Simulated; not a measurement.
Theory: DFT PBE, scalar-relativistic, plane waves, PAW. Cutoff 420 eV, Γ-centred meshes of about 0.25 Å⁻¹ or finer for metals and 0.3 Å⁻¹ for insulators (2π included), Gaussian smearing. Collinear spin where magnetic atoms keep a moment.

Temperature and zero-point effects are left out.

Compare these two cells of Ba2Tl5V3O12, each relaxed at this level.

A. (no moments) Space group P-42m (No. 111), tetragonal, a = 9.937 Å, c = 6.656 Å. Ba is surrounded by 4 O at 2.61 Å and 2 V at 3.33 Å; V on a site of symmetry -42m is surrounded by 4 O at 1.73 Å; V on a site of symmetry 222 is surrounded by 4 O at 1.73 Å, 2 Ba at 3.33 Å, 4 Tl at 3.68 Å, 4 O at 4.71 Å and 2 Tl at 4.97 Å; Tl on a site of symmetry -42m has 8 O at 4.22 Å, 4 Tl at 4.60 Å and 4 V at 4.97 Å (long contacts); O on a site of symmetry m has 1 V at 1.73 Å and 1 Tl at 2.32 Å; 2 more sites not described.

B. (ferromagnetic moments up to 0.2 μB) Space group R-3m (No. 166), trigonal, a = 8.474 Å, c = 18.385 Å. Around Ba on its first site lie 12 O at 3.23 Å and 6 V at 3.92 Å; around Ba on its second site lie 12 O at 3.22 Å and 6 Tl at 3.92 Å; around V lie 4 O at 1.82 Å, 2 Tl at 2.80 Å, 4 O at 3.90 Å, 2 Ba at 3.92 Å, 4 Tl at 3.92 Å and 4 O at 4.05 Å; around Tl on a site of symmetry 2/m lie 4 O at 2.36 Å, 2 Tl at 2.98 Å, 2 Ba at 3.92 Å and 4 V at 3.92 Å; around O lie 1 V at 1.82 Å, 1 Tl at 2.36 Å, 2 O at 2.58 Å, 1 O at 2.81 Å, 1 Tl at 2.84 Å, 1 O at 3.09 Å and 2 Ba at 3.22–3.23 Å; 1 more site not described.

**Question.** Which is lower in energy, and by how much?

**Answer.** A is lower, by 0.59 eV/atom. A has space group P-42m (No. 111), 29.9 Å³/atom and a gap of 0.49 eV on its mesh; B has space group R-3m (No. 166), 17.3 Å³/atom and no gap. Counting O atoms around Ba, Tl and V (those within 1.25 times the shortest such distance or 1.15 times the sum of covalent radii; a plus sign parts nearer from farther groups; the shortest distance is added where it is long for a bond; a slash parts the counts of unlike sites), A has Ba 4, Tl 1+2/8 from 4.2 Å, V 4 and B has Ba 12, Tl 4/6 from 2.8 Å, V 4. Their magnetic states differ too. The lower one is the more open, so pressure narrows the difference. Both come from trial cells of a structure search, whose lowest cell (P-42m, 36.2 Å³/atom) lies 52 meV/atom below the lower of the two.

These runs have no spin–orbit coupling, which can matter for Tl. Kohn–Sham gaps at this level usually fall short of measured ones. The missing spin–orbit coupling can work the other way here. No Hubbard U is applied to the open shell of V. Another magnetic order may lie lower. In such compounds a missing gap is often an artefact of a semilocal functional without U, since the open shell pins the Fermi level. Cells relaxed within their symmetry can be saddle points. Some structure types and database cells were kept out of the candidates from the start, so a known form may be missing.

Timing: 3 of the runs behind this (PBE cell relaxation; inputs of 22 atoms) took 9.3 to 18 min of wall time each, on one thread of Intel Xeon Platinum 8488C (Sapphire Rapids). Launch command: `dft run input.yaml --threads 1 --pin off --max-ram 2816MiB --backend cpu --events-out ev --progress --plain --runs-dir out`. The hosts were shared, and the program was a development build.
